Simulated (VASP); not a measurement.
# Sn (Fd-3m) in VASP: relaxation of cell and atoms with PBEsol

Aim: the relaxation of cell and atoms of Sn with PBEsol.

Program: VASP 6.6.1. These are calculated values, not measurements. Logs are shortened: lines on timing, memory, paths and dates and some standing lists are left out, and cuts for length are marked.

### 1 The structure

Symmetry: Fd-3m, No. 227, cubic system. Conventional cell: a = 6.537 Å, b = 6.537 Å, c = 6.537 Å, α = 90.00°, β = 90.00°, γ = 90.00°. Around Sn (site symmetry -43m) lie 4 Sn at 2.83 Å.

The cell was built by a generator and needn't be a form met in nature.

### 2 Relaxation of cell and atoms, PBEsol

INCAR reads:

```
PREC     = Accurate       # precision mode
ENCUT    = 600            # plane-wave cutoff, eV
EDIFF    = 1E-7           # SCF threshold, eV
ISMEAR   = 0              # smearing method
SIGMA    = 0.03           # smearing width, eV
LREAL    = False          # projectors in reciprocal space
LASPH    = True           # aspherical terms in the spheres
NELM     = 80             # most SCF steps
ALGO     = Normal         # electronic algorithm
ISIF     = 3              # what is computed and relaxed
LWAVE    = False          # write WAVECAR
LCHARG   = False          # write CHGCAR
GGA      = PS             # functional
IBRION   = 2              # ionic algorithm
NSW      = 90             # ionic steps
EDIFFG   = -0.005         # ionic threshold
KPAR     = 2
```

KPOINTS reads:

```
Automatic mesh
0
Gamma
  10 10 10
```

POSCAR reads:

```
Sn                                      
1.0
   -0.0000000000      3.2685833788      3.2685833788
    3.2685833788      0.0000000000      3.2685833788
    3.2685833788      3.2685833788      0.0000000000
  Sn            
     2
Direct
     0.0000000000000000    0.0000000000000000    0.0000000000000000
     0.2500000000000000    0.2500000000000000    0.2500000000000000
```

Potentials or basis: VASP PAW PBE potentials, release 64 (Sn_d).

Launch:

```bash
> cat potpaw_PBE.64/Sn_d/POTCAR > POTCAR
> mpirun -np 2 vasp_std > vasp.out
```

OUTCAR:

```text
PREC = Accurate
   ENCUT = 600
   EDIFF = 1E-7
   ISMEAR = 0
   LREAL = False
   LASPH = True
   NELM = 80
   ISIF = 3
   GGA = PS
   IBRION = 2
   NSW = 90
   EDIFFG = -0.005

 ion  position               nearest neighbor table
   1  0.000  0.000  0.000-   2 2.83   2 2.83   2 2.83   2 2.83
   2  0.250  0.250  0.250-   1 2.83   1 2.83   1 2.83   1 2.83

  LATTYP: Found a face centered cubic cell.
 ALAT       =     6.5371667576

  Lattice vectors:

 A1 = (   0.0000000000,   3.2685833788,   3.2685833788)
 A2 = (   3.2685833788,   0.0000000000,   3.2685833788)
 A3 = (   3.2685833788,   3.2685833788,   0.0000000000)

Analysis of symmetry for initial positions (statically):
=====================================================================
 Subroutine PRICEL returns:
 Original cell was already a primitive cell.

 Routine SETGRP: Setting up the symmetry group for a
 face centered cubic supercell.

 Subroutine GETGRP returns: Found 48 space group operations
 (whereof 24 operations were pure point group operations)
 out of a pool of 48 trial point group operations.

The static configuration has the point symmetry T_d .
 The point group associated with its full space group is O_h .

Analysis of symmetry for dynamics (positions and initial velocities):
=====================================================================
 Subroutine PRICEL returns:
 Original cell was already a primitive cell.

 Routine SETGRP: Setting up the symmetry group for a
 face centered cubic supercell.

 Subroutine GETGRP returns: Found 48 space group operations
 (whereof 24 operations were pure point group operations)
 out of a pool of 48 trial point group operations.

The dynamic configuration has the point symmetry T_d .
 The point group associated with its full space group is O_h .

 Subroutine INISYM returns: Found 48 space group operations
 (whereof 24 operations are pure point group operations),
 and found     1 'primitive' translations

----------------------------------------------------------------------------------------

                                     Primitive cell

  volume of cell :      69.8407

  direct lattice vectors                    reciprocal lattice vectors
     0.000000000  3.268583379  3.268583379    -0.152971469  0.152971469  0.152971469
[... 85 lines left out ...]
   NELM   =     80;   NELMIN=  2; NELMDL= -5     # of ELM steps
   EDIFF  = 0.1E-06   stopping-criterion for ELM
   LREAL  =      F    real-space projection
   EDIFFG = -.5E-02   stopping-criterion for IOM
   NSW    =     90    number of steps for IOM
   IBRION =      2    ionic relax: 0-MD 1-quasi-New 2-CG
   NFREE  =      1    steps in history (QN), initial steepest desc. (CG)
   ISIF   =      3    stress and relaxation
   ISYM   =      2    0-nonsym 1-usesym 2-fastsym
   POTIM  = 0.5000    time-step for ionic-motion
   TEBEG  =    0.0;   TEEND  =   0.0 temperature during run
   PSTRESS=    0.0 pullay stress
   NELECT =      28.0000    total number of electrons
   NUPDOWN=      -1.0000    fix difference up-down
   EMIN   =  10.00;   EMAX   =-10.00  energy-range for DOS
   EFERMI =   0.00;   METHOD = LEGACY
   ISMEAR =     0;   SIGMA  =   0.03  broadening in eV -4-tet -1-fermi 0-gaus
   EFERMI_NEDOS =   21; number of points for ismear=-14 and -15
   IALGO  =     38    algorithm
   IMIX   =      4    mixing-type and parameters
     AMIX     =   0.40;   BMIX     =  1.00
     AMIX_MAG =   1.60;   BMIX_MAG =  1.00
  volume/ion in A,a.u.               =      34.92       235.65
  Fermi-wavevector in a.u.,A,eV,Ry     =   1.207141  2.281165 19.826260  1.457189
  Thomas-Fermi vector in A             =   2.342787
   LORBIT       =      0    0 simple, 1 ext, 2 COOP (PROOUT), +10 PAW based schemes
   GGA     = PS    functional components
   LHFCALC =     F    Hartree Fock is set to
   AEXX    =    0.0000 exact exchange contribution
   IVDW    =     0    specifies the selected vdW correction
   LEPSILON=     F    determine dielectric tensor
   LRPA    =     F    only Hartree local field effects (RPA)
 conjugate gradient relaxation of ions
 non-spin polarized calculation
 Gauss-broadening in eV      SIGMA  =   0.03
  energy-cutoff  :      600.00
  volume of cell :       69.84
 maximum number of plane-waves:      2346
 NGX is ok and might be reduce to    40
   NGX = 19   NGY = 19   NGZ = 19

 number of electron      28.0000003 magnetization

 Free energy of the ion-electron system (eV)
  ---------------------------------------------------
  ext. energy  EPLUGINS =         0.00000000
  ---------------------------------------------------
  free energy    TOTEN  =        -8.46331919 eV

  energy without entropy =       -8.46310833  energy(sigma->0) =       -8.46321376

 E-fermi :   5.1833     XC(G=0):  -8.9696

 val. band max:        5.1575819620   @ k =   0.1000   0.0000   0.0000
 cond. band min:       5.2190586618   @ k =   0.4000   0.0000   0.0000
 fundamental gap:      0.0614766999
 Fermi energy:         5.1833201484

 k-point     1 :       0.0000    0.0000    0.0000
  band No.  band energies     occupation
      1     -16.2969      2.00000
      2     -16.2969      2.00000
      3     -16.2969      2.00000
      4     -16.2394      2.00000
      5     -16.2394      2.00000
      6     -15.9453      2.00000
[... 481 lines left out ...]
      5     -16.1236      2.00000
      6     -16.0976      2.00000
[... 10 lines left out ...]
     17      10.6080      0.00000
     18      11.1022      0.00000

 [... further k-points ...]

------------------------ aborting loop because EDIFF is reached ----------------------------------------

  FORCE on cell =-STRESS in cart. coord.  units (eV):
  Direction    XX          YY          ZZ          XY          YZ          ZX
  --------------------------------------------------------------------------------------
  -------------------------------------------------------------------------------------
  Total        0.0021703      0.0021703      0.0021703     -0.0000000      0.0000000     -0.0000000
  in kB        0.0497875      0.0497875      0.0497875     -0.0000000      0.0000000     -0.0000000
  external PRESSURE =       0.0497875 kB  Pullay stress =       0.0000000 kB

 VOLUME and BASIS-vectors are now :
 -----------------------------------------------------------------------------
  energy-cutoff  :      600.00
  volume of cell :       69.84
      direct lattice vectors                 reciprocal lattice vectors
     0.000000000  3.268583379  3.268583379    -0.152971469  0.152971469  0.152971469
     3.268583379  0.000000000  3.268583379     0.152971469 -0.152971469  0.152971469
     3.268583379  3.268583379  0.000000000     0.152971469  0.152971469 -0.152971469

 POSITION                                       TOTAL-FORCE (eV/Angst)
 -----------------------------------------------------------------------------------
      0.00000      0.00000      0.00000         0.000000      0.000000     -0.000000
      1.63429      1.63429      1.63429        -0.000000     -0.000000      0.000000
 -----------------------------------------------------------------------------------
    total drift:                               -0.000000     -0.000000      0.000000

  FREE ENERGIE OF THE ION-ELECTRON SYSTEM (eV)
  ---------------------------------------------------
  free  energy   TOTEN  =        -8.4633191882 eV

  energy  without entropy=       -8.4631083320  energy(sigma->0) =       -8.46321376

 reached required accuracy - stopping structural energy minimisation
```

OSZICAR:

```text
N       E                     dE             d eps       ncg     rms          rms(c)
DAV:   1     0.214600863332E+03    0.21460E+03   -0.16120E+04  1694   0.238E+03
DAV:   2     0.121070845593E+02   -0.20249E+03   -0.20031E+03  1700   0.470E+02
DAV:   3    -0.789784985421E+01   -0.20005E+02   -0.19840E+02  1912   0.151E+02
DAV:   4    -0.853722121543E+01   -0.63937E+00   -0.63784E+00  1912   0.294E+01
DAV:   5    -0.856297266737E+01   -0.25751E-01   -0.25750E-01  2254   0.548E+00    0.318E+00
DAV:   6    -0.849485403969E+01    0.68119E-01   -0.46672E-02  2106   0.316E+00    0.180E+00
DAV:   7    -0.846214146774E+01    0.32713E-01   -0.58910E-02  1862   0.291E+00    0.164E-01
DAV:   8    -0.846302909760E+01   -0.88763E-03   -0.66205E-03  1796   0.110E+00    0.543E-02
DAV:   9    -0.846331099483E+01   -0.28190E-03   -0.37261E-04  2116   0.139E-01    0.124E-02
DAV:  10    -0.846331722457E+01   -0.62297E-05   -0.22505E-05  2092   0.548E-02    0.524E-03
DAV:  11    -0.846331912981E+01   -0.19052E-05   -0.36207E-06  1744   0.128E-02    0.121E-03
DAV:  12    -0.846331918819E+01   -0.58384E-07   -0.94851E-08  1500   0.342E-03
   1 F= -.84633192E+01 E0= -.84632138E+01  d E =-.846332E+01
```

Run time: 44 s. Hardware: 2 MPI ranks of Intel Xeon Platinum 8259CL at 2.50GHz (Skylake/Cascade Lake), shared host; peak memory 0.25 GiB.

Results:

```yaml
Free_energy: -8.4633 eV
Pressure_after_relaxing: 0.0 GPa
Band_gap_on_the_k_mesh: none (metal or under the smearing width)
```

Final structure:
```
CELL_PARAMETERS angstrom
0.00000 3.26858 3.26858
3.26858 0.00000 3.26858
3.26858 3.26858 0.00000
ATOMIC_POSITIONS crystal
Sn 0.00000 0.00000 0.00000
Sn 0.25000 0.25000 0.25000
```

Caveat: the relaxation stopped at its first step, so nothing moved; the PAW data sets were made with another functional, which shifts forces and pressure a little.
